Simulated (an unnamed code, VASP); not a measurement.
Two plane-wave programs on ZnSe

```
Zn Se
1.0
    -0.08535    2.74707    2.74707
     2.74707   -0.08535    2.74707
     2.74707    2.74707   -0.08535
Zn Se
1 1
Direct
  0.99680 0.99680 0.99680
  0.25320 0.25320 0.25320
```

Change from the starting cell: shear_111 strain -4.5%.

Alike in both runs: task single point; functional PBE; k mesh 8 × 8 × 8; occupations fermi-dirac, width 0.02 eV; no spin polarisation.

|  | VASP | unnamed code |
| --- | --- | --- |
| version | VASP 6.6.1 | unnamed code |
| potentials or method | VASP PAW PBE potentials, release 64 (Zn, Se) | plane waves, PAW |
| plane-wave cutoff (eV) | 520 | 420 |
| valence electrons in the cell | 18 | 28 |

```tsv
	VASP	unnamed code	unnamed code less VASP
gap on the k mesh at the Fermi level (eV)	1.28	1.28	-0.002
pressure (GPa)	5.8	5.6	-0.28
largest component of the traceless stress (GPa)	1.17	1.17	-0.001
rms of the force components (eV/Å)	0.008	0.006	-0.0020
```

Atom by atom the forces differ by 0.002 eV/Å (rms over components). The two sets of potentials don't hold the same shells in valence.
